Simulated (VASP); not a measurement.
Here is a VASP 6.6.1 calculation.

Contents of INCAR:

```
SYSTEM = Y
PREC = Accurate
ENCUT = 520
EDIFF = 1E-6
ISMEAR = 1
SIGMA = 0.1
LREAL = .FALSE.
LASPH = .TRUE.
NELM = 120
ALGO = Normal
ISIF = 3
LWAVE = .FALSE.
LCHARG = .FALSE.
GGA = PS
IBRION = 2
NSW = 90
EDIFFG = -0.01
LATTICE_CONSTRAINTS = .FALSE. .FALSE. .TRUE.
KPAR = 4
```

KPOINTS

```
Automatic mesh
0
G
  15 15 3
  0 0 0
```

POSCAR

```
Y
1.0
    3.5869355400      0.0000000000      0.0000000000
   -1.7934677700      3.1063773500      0.0000000000
    0.0000000000      0.0000000000     33.5976295600
Y
12
Direct
    0.0000000000      0.0000000000      0.0000000000
    0.3333330000      0.6666670000      0.0833333300
    0.0000000000      0.0000000000      0.1666666700
    0.3333330000      0.6666670000      0.2500000000
    0.6666670000      0.3333330000      0.3333333300
    0.0000000000      0.0000000000      0.4166666700
    0.6666670000      0.3333330000      0.5000000000
    0.0000000000      0.0000000000      0.5833333300
    0.3333330000      0.6666670000      0.6666666700
    0.6666670000      0.3333330000      0.7500000000
    0.3333330000      0.6666670000      0.8333333300
    0.6666670000      0.3333330000      0.9166666700
```

Potentials or basis: VASP PAW PBE potentials, release 64 (Y_sv).

Run with:

```console
$ cat potpaw_PBE.64/Y_sv/POTCAR > POTCAR
$ mpirun -np 4 vasp_std > vasp.out
```

Predict the relaxed cell.

a = 3.587 Å, b = 3.587 Å, c = 33.808 Å, α = 90.00°, β = 90.00°, γ = 120.00°.

What does it give for the space group after relaxing (to 0.05 Å)?

R-3m (No. 166).

Stress tensor (GPa, compression positive):
```
-1.06  0.00  0.00
 0.00 -1.06  0.00
 0.00  0.00  0.01
```

Caveat: the PAW data sets were made with another functional, which shifts forces and pressure a little.

The PBEsol cell relaxation behind this (12 atoms in its input) needed 79 min of wall time on 4 MPI ranks of Intel Xeon Platinum 8488C (Sapphire Rapids). The host was shared with other jobs.
